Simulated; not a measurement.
# LaSe (rocksalt): other levels of theory at one geometry

One table from this session's results is given with a row withheld; the runs are named, their logs left out.

Computed with an electronic-structure code (DFT at several levels, plane waves, PAW, unless a step's input says otherwise).

3 further runs of the same task are left out: 3 that didn't finish.

### The starting structure

It takes space group Fm-3m (No. 225, cubic). The conventional cell has a = 6.106 Å, b = 6.106 Å, c = 6.106 Å, α = 90.00°, β = 90.00°, γ = 90.00°. La (site symmetry m-3m) is surrounded by 6 Se at 3.05 Å. Se (site symmetry m-3m) is surrounded by 6 La at 3.05 Å.

As a file:

```cif
data_structure
_symmetry_space_group_name_H-M 'Fm-3m'
_symmetry_Int_Tables_number 225
_cell_length_a 6.1063
_cell_length_b 6.1063
_cell_length_c 6.1063
_cell_angle_alpha 90.000
_cell_angle_beta 90.000
_cell_angle_gamma 90.000
_cell_volume 227.68
loop_
_atom_site_label
_atom_site_type_symbol
_atom_site_symmetry_multiplicity
_atom_site_Wyckoff_symbol
_atom_site_fract_x
_atom_site_fract_y
_atom_site_fract_z
_atom_site_occupancy
La1 La 4 b 0.50000 0.00000 0.00000 1
Se1 Se 4 a 0.00000 0.00000 0.00000 1
```

This cell comes from an earlier session at PBE: 28.460 Å³/atom at 0.00 GPa, on a 10×10×10 mesh, metallic.

Levels to run: PBE+SOC; r²SCAN; PBEsol; LDA. Hardware: 2 threads of Arm Neoverse N1, shared host.

The first run:

Contents of input.yaml:

```yaml
crystal:
  lattice:
    - [0.0, 3.0531266833, 3.0531266833]
    - [3.0531266833, 0.0, 3.0531266833]
    - [3.0531266833, 3.0531266833, 0.0]
  atoms:
    - { symbol: La, position: [0.5, 0.5, 0.5] }
    - { symbol: Se, position: [0.0, 0.0, 0.0] }
basis:
  ecutwfc: 420
  ecutrho_ratio: 4
kpoints:
  mp_grid: { grid: [10, 10, 10] }
hamiltonian:
  xc: pbe
scf:
  occupations: { method: gaussian, width: 0.05 }
output:
  forces: true
  stress: true
  eigenvalues: true
  populations: true
  hubbard: { sites: [{ species: La, l: f }] }
  dos: { projected: true, de: 0.02 }
  write_density: true
  write_potential: true
  elf: true
  volumetric_format: npy
magnetization:
  noncollinear: true
  spin_orbit: true
```

On the command line:

```console
$ dft run input.yaml --threads 2 --pin off --max-ram 3072MiB --backend cpu --events-out ev --progress --plain --runs-dir out
```

Steps of the session up to this table: PBE+SOC; r²SCAN; PBEsol; LDA.

One table of the session follows, with a row left open; its other results are not shown here.

```
  level  pressure (GPa)
    PBE             0.0
    LDA            -4.6
 PBEsol               ?
PBE+SOC             0.0
 r²SCAN             0.0
```

Estimate the missing values for PBEsol.

The run gave: pressure (GPa): -3.0. In the column «pressure (GPa)» it lies between LDA (-4.6) and PBE (0.0).

The pressure runs from -4.6 GPa (LDA) to 0.0 GPa (r²SCAN); a negative pressure means that level wants a smaller cell, a positive one a larger cell. Total energies of different levels have different zeros and can't be compared.
